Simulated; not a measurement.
The calculation used DFT PBE, scalar-relativistic, plane waves, PAW. Settings: cutoff 420 eV, Γ-centred meshes spaced at most about 0.3 Å⁻¹ (2π included), Gaussian smearing. No spin polarisation.

These are static total energies at zero pressure.

Two forms of HfSn3Se8 were relaxed alike.

A. Space group C2/m (No. 12), monoclinic, a = 14.071 Å, b = 7.719 Å, c = 6.686 Å, β = 90.1°. Around Hf lie 6 Se at 2.71–2.73 Å; Sn on a site of symmetry 2 is surrounded by 6 Se at 2.73–2.76 Å; around Sn on a site of symmetry 2/m lie 6 Se at 2.72–2.76 Å; Se on a site of symmetry 1 has 1 Hf at 2.71 Å and 2 Sn at 2.76 Å; Se on a site of symmetry m has 1 Hf at 2.73 Å and 2 Sn at 2.73 Å; 1 more site not described.

B. Space group C2/m (No. 12), monoclinic, a = 15.687 Å, b = 3.841 Å, c = 13.413 Å, β = 116.3°. Hf has 6 Se at 2.70–2.73 Å; Sn on a site of symmetry m has 6 Se at 2.73–2.79 Å; around Sn on a site of symmetry 2/m lie 6 Se at 2.74–2.76 Å; around Se on its first site lie 2 Sn at 2.73 Å and 1 Hf at 2.73 Å; Se on its second site is surrounded by 2 Hf at 2.70 Å and 1 Sn at 2.79 Å; 2 more sites not described.

Task: Which placement of the atoms is lower in energy, and by how much?

Result: B is lower, by 16 meV/atom. The two share one framework of sites and differ in which element sits where. A has Hf and Sn ordered on cadmium iodide sites, space group C2/m (No. 12), 30.3 Å³/atom and a gap of 0.20 eV on its mesh; B has Hf and Sn ordered on cadmium iodide sites, space group C2/m (No. 12), 30.2 Å³/atom and a gap of 0.07 eV. Counting Se atoms around Hf and Sn (those within 1.25 times the shortest such distance or 1.15 times the sum of covalent radii, 1.27 where that leaves under three), A and B both have Hf 6, Sn 6. Both come from invented guesses. The lowest form computed isn't among them: it has Hf and Sn ordered on cadmium iodide sites, space group P-3m1 (No. 164), 29.9 Å³/atom and lies 26 meV/atom below the best shown.

No dispersion correction is applied, so the spacing and binding between layers, chains or molecules are poorly described (C2/m at 30.3 Å³/atom, C2/m at 30.2 Å³/atom), and this can change margins and order among such cells. These runs have no spin–orbit coupling, which can matter for Hf. Kohn–Sham gaps at this level usually fall short of measured ones.
